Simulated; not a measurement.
# PrSb: what a guessed cell relaxes into, part 2 of 2

The task: take a trial cell of PrSb to zero force and stress.

DFT PBE, scalar-relativistic, plane waves, PAW; 4f electrons in the core of a trivalent norm-conserving potential. Earlier steps stand in the parts before.

## Step 4: Full relaxation

The end of the coarse run is made exact in the group found at a tolerance of 0.06 Å and reduced to its primitive cell.

input.yaml

```yaml
crystal:
  lattice:
    - [4.4851224269, 0.0, 0.0]
    - [0.0, 4.4851224269, 0.0]
    - [0.0, 0.0, 3.5333905219]
  atoms:
    - { symbol: Pr, position: [0.5, 0.5, 0.0] }
    - { symbol: Sb, position: [0.0, 0.0, 0.0] }
basis:
  ecutwfc: 660
kpoints:
  mp_grid: { grid: [12, 12, 16] }
hamiltonian:
  xc: pbe
  pseudopotentials:
    kind: paw
    paw: { Pr: "pseudopotentials/pbe/nc/lanthanide_3plus/Pr.nc.paw" }
scf:
  occupations: { method: gaussian, width: 0.1 }
output:
  forces: true
  stress: true
  eigenvalues: true
relax:
  adjacent_minimum: "off"
  f_tol: 0.01
  max_steps: 80
  cell: { stress_tol: 0.05 }
```

The run is started by

```
dft run input.yaml --threads 1 --pin off --max-ram 2560MiB --backend cpu --events-out ev --progress --plain --runs-dir out
```

Log, shortened:

```text
Warning: RAYON_NUM_THREADS=1 ignored (pool sized by the plan → 1); use --threads N
Pr: read from a norm-conserving record beside PAW files; such a site has no one-centre terms, and under a hybrid no exact exchange with its core (scaled_semilocal), whatever hamiltonian.pseudopotentials.frozen_core_exchange says
[...]
Pseudopotentials: kind: paw
Pseudopotential: Pr, nc, valence charge 11, recommended cutoff 653.07327 eV (normal), <dir>
Pseudopotential: Sb, paw, valence charge 15, recommended cutoff 420 eV (normal), Sb.paw
Functional definition: PBE
[...]
Crystal: 2 atoms, lattice volume = 71.079 Å³
Basis set: ecut = 660 eV, 2731 PW (Γ), exchange–correlation on 80×80×60 points (8 copies of the dense FFT grid, shifted against one another)
Bands: 17, of which v1, the nominal top of the filled ones, is band 13 counted from 1 (12 counted from 0)
Symmetry: 16 space group operations
[...]
--- Stress (GPa, compression-positive) ---
       -0.021233       0.000000       0.000000
        0.000000      -0.021233       0.000000
        0.000000       0.000000       0.028982
  P = ⅓ Tr σ = -0.0045 GPa (-0.045 kbar)
--- Band table (eV; the first three rows and the last of 252) ---
  k-point 0: bands = ["-27.6704", "-19.3775", "-19.3034", "-19.3034", "-19.2111", "-19.1798", "-9.5667", "-9.5667", "-9.2789", "-0.5801", "8.0476", "8.5201", "8.5857", "8.5857", "10.6874", "11.4430", "12.0129"]
[...]
--- Relaxed structure (3 steps of the walk, 3 accepted, 1 SCFs on fresh bases) ---
  F+E_penalty+E_count = -7488.04417463 eV   max|allowed force component| = 0.000e0 eV/Å   (the final SCF, on the basis selected at the relaxed cell)
  cell:  # Å, volume = 72.3126 Å³
    - [4.494980505305661, -1.0426487912973392e-34, 0.0]
    - [-2.0852975825946784e-34, 4.494980505305661, 0.0]
    - [0.0, 0.0, 3.578970499161259]
  atoms:
    - { symbol: Pr, position: [0.49999999999999994, 0.49999999999999994, 0.0] }
    - { symbol: Sb, position: [3.1869835303199656e-36, 1.677359752799982e-37, 0.0] }
```

Run time: 4.3 min. Hardware: 1 thread of Intel Xeon at 2.50GHz (Skylake/Cascade Lake), shared host; peak memory 0.78 GiB.

Relaxation path:

```csv
step,energy from step 1 (eV/cell),largest force component (eV/Å),pressure (GPa),volume (Å³)
1,0.0000,0.0000,0.53,71.08
2,-0.0024,0.0000,-0.10,72.30
3,-0.0027,0.0000,0.00,72.31
4,-0.0027,0.0000,0.00,72.31
```

Step 1 is the start. Step 4 repeats the geometry before it on a plane-wave basis chosen anew for that cell, so its energy need not be comparable with the rows above.

|  | before | after | change |
| --- | --- | --- | --- |
| a (Å) | 4.485 | 4.495 | +0.2 % |
| b (Å) | 4.485 | 4.495 | +0.2 % |
| c (Å) | 3.533 | 3.579 | +1.3 % |
| volume (Å³/atom) | 35.54 | 36.16 | +1.7 % |
| shortest distance (Å) | 3.171 | 3.178 | +0.2 % |
| space group (0.01 Å) | P4/mmm | P4/mmm | same |

The run keeps the 16 symmetry operations of the start, so it could not have lowered the symmetry.

## Step 5: Changed: starting moments, spin_polarized true

input.yaml

```yaml
crystal:
  lattice:
    - [4.4949805053, 0.0, 0.0]
    - [0.0, 4.4949805053, 0.0]
    - [0.0, 0.0, 3.5789704992]
  atoms:
    - { symbol: Pr, position: [0.5, 0.5, 0.0], spin: 4.0 }
    - { symbol: Sb, position: [0.0, 0.0, 0.0], spin: 1.0 }
basis:
  ecutwfc: 660
kpoints:
  mp_grid: { grid: [12, 12, 16] }
hamiltonian:
  xc: pbe
  pseudopotentials:
    kind: paw
    paw: { Pr: "pseudopotentials/pbe/nc/lanthanide_3plus/Pr.nc.paw" }
scf:
  occupations: { method: gaussian, width: 0.1 }
output:
  forces: true
  eigenvalues: true
  stress: true
magnetization:
  spin_polarized: true
```

The run is started by

```
dft run input.yaml --threads 1 --pin off --max-ram 2560MiB --backend cpu --events-out ev --progress --plain --runs-dir out
```

Log, shortened:

```text
Warning: RAYON_NUM_THREADS=1 ignored (pool sized by the plan → 1); use --threads N
Pr: read from a norm-conserving record beside PAW files; such a site has no one-centre terms, and under a hybrid no exact exchange with its core (scaled_semilocal), whatever hamiltonian.pseudopotentials.frozen_core_exchange says
[...]
Pseudopotentials: kind: paw
Pseudopotential: Pr, nc, valence charge 11, recommended cutoff 653.07327 eV (normal), <dir>
Pseudopotential: Sb, paw, valence charge 15, recommended cutoff 420 eV (normal), Sb.paw
Functional definition: PBE
[...]
Crystal: 2 atoms, lattice volume = 72.313 Å³
Basis set: ecut = 660 eV, 2787 PW (Γ), exchange–correlation on 80×80×60 points (8 copies of the dense FFT grid, shifted against one another)
Bands: 20, of which v1, the nominal top of the filled ones, is band 13 counted from 1 (12 counted from 0)
Symmetry: 16 space group operations
Space group: P4/mmm (ITA 123), of the structure as read, at distance tolerance 4.2e-5 Å
[...]
WARN: the starting moments were not kept: the SCF closed with an absolute magnetisation of 6.9e-6 μB, where they sum to 5 μB in size (2 sites). That is at most 0.1 of that sum. Measured as dr2_m measures the in/out step, that magnetisation stands 5.6e-12 eV from none, at or under the [...]
SCF converged after 17 iterations
Magnetization: 0.0000 μB (13.0000 up, 13.0000 down)
Absolute magnetization: 0.0000 μB (∫|ρ↑−ρ↓|, with the PAW one-centre terms)
Spin contamination: 0.0000 ħ² per cell (⟨S²⟩ above its minimum at these occupations)
Per-site moments (μB) at R_I (Å): [(2.3476077796345303e-6, 1.3111028685970727), (-8.228199277580274e-7, 1.3111028685970727)]
Free energy (F): -7488.044175 eV
[...]
E sigma→0 (E₀):  -7488.041664 eV
Entropy (-TS):   -0.005022 eV (-2.511 meV/atom)
Fermi energy:    8.964301 eV
[...]
--- Forces (eV/Å), atoms counted from 1 ---
  atom   1  Pr     0.00000000    -0.00000000     0.00000000
  atom   2  Sb    -0.00000000    -0.00000000     0.00000000
[...]
--- Stress (GPa, compression-positive) ---
       -0.021231       0.000000       0.000000
        0.000000      -0.021231       0.000000
        0.000000       0.000000       0.028972
  P = ⅓ Tr σ = -0.0045 GPa (-0.045 kbar)
--- Band table (eV; the first three rows and the last of 504) ---
  k-point 0 ↑: bands = ["-27.6704", "-19.3775", "-19.3034", "-19.3034", "-19.2111", "-19.1798", "-9.5667", "-9.5667", "-9.2789", "-0.5801", "8.0476", "8.5201", "8.5857", "8.5857", "10.6874", "11.4430", "12.0130", "12.8345", "12.8345", "16.7149"]
[...]
```

It took 4 min on 1 thread of Intel Xeon at 2.50GHz (Skylake/Cascade Lake), shared host; peak memory 1.2 GiB.

| run | ending | energy change | pressure (GPa) | gap (eV) | force (eV/Å) | cycles | time |
| --- | --- | --- | --- | --- | --- | --- | --- |
| step 4 | converged | 0 | 0.0 | 0.00 | 0.00 | - | 4.3 min |
| variant | converged | 0.0 meV/atom | 0.0 | 0.00 | 0.00 | 17 | 4 min |

With the changed spin polarisation the energy stays within 0.5 meV/atom: no moment survives, so both runs end on the same non-magnetic state.

## Step 6: Outcome

This closing draws on all 2 parts. Changes of volume or cell count from the first structure of part 1.

```
                              quantity                                                                      value
symmetry at the end (tolerance 0.05 Å)                                               space group P4/mmm (No. 123)
                     conventional cell  a = 4.495 Å, b = 4.495 Å, c = 3.579 Å, α = 90.00°, β = 90.00°, γ = 90.00°
                                volume                                                              36.16 Å³/atom
              energy over the elements                                                              -0.50 eV/atom
                       gap on the mesh                                                               none (metal)
```

What this shows: The space group P4/mmm (No. 123) is kept, and the volume per atom grows by 11.4 % from the first guess. It lies below the elements, which doesn't yet make it stable: competing phases were not computed in this session. No finished test with a distortion of lower symmetry is shown, so the end may be a saddle point. The runs treat Pr, Sb without spin-orbit coupling. The lanthanide's 4f electrons sit in the core of its potential, so it is trivalent by construction and shows no f bands or moments.

